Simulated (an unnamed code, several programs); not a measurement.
An ordered 6-atom cell of Sr2CdSe3 on the rocksalt lattice (I4/mmm), relaxed with r2SCAN in the unnamed code (plane waves, PAW): the symmetry is I4/mmm (No. 139, tetragonal); conventional cell a = 4.337 Å, c = 18.118 Å, 28.39 Å³ an atom. Around Sr lie 6 Se at 2.97–3.19 Å; around Se lie 1 Cd at 2.89 Å and 5 Sr at 3.07–3.19 Å; around Se lie 2 Sr at 2.97 Å and 4 Cd at 3.07 Å; around Cd lie 6 Se at 2.89–3.07 Å. The cell was then scaled with its shape and fractional coordinates held, which makes it stiffer than a relaxed compression. Spin-unpolarised throughout. Whether this structure exists isn't addressed.

```tsv
V (Å³/atom)	E (meV/atom)
26.691	17.65
28.395	0.00
29.246	3.76
30.098	14.26
```

Task: Pass a cubic E = c₀ + c₁u + c₂u² + c₃u³, with u = V − 28.607 Å³, through these points.

Result: c₀ = 0.24, c₁ = +2.268, c₂ = 5.285, c₃ = -0.3349 (meV and Å³).

Task: Where is the minimum, and what bulk modulus follows?

Result: dE/du = 0 at u = -0.210, so V₀ = 28.40 Å³. B = V₀ d²E/dV² = 28.40 × (2c₂ + 6c₃u) = 28.40 × 10.992 = 312 meV/Å³, and 1 meV/Å³ is 0.16022 GPa: 50 GPa. A third-order Birch-Murnaghan fit to all five points gives 28.39 Å³ and 50 GPa.

Task: Predict the energy and the pressure at the withheld volume, 27.543 Å³.

Result: With u = -1.064: E ≈ 4.21 meV and P = −dE/dV ≈ +1.62 GPa. The run gives 4.16 meV and, from its stress, +1.61 GPa.

Timing: 5 of the runs behind this (r2SCAN single point; inputs of 6 atoms) needed 30 to 34 s of wall time each (median 31 s), on 2 threads of Arm Neoverse V1. Launch command: `dft run input.yaml --threads 2 --pin off --max-ram 3686MiB --backend cpu --events-out ev --progress --plain --runs-dir out`. The hosts were shared, and the unnamed code was a development build.
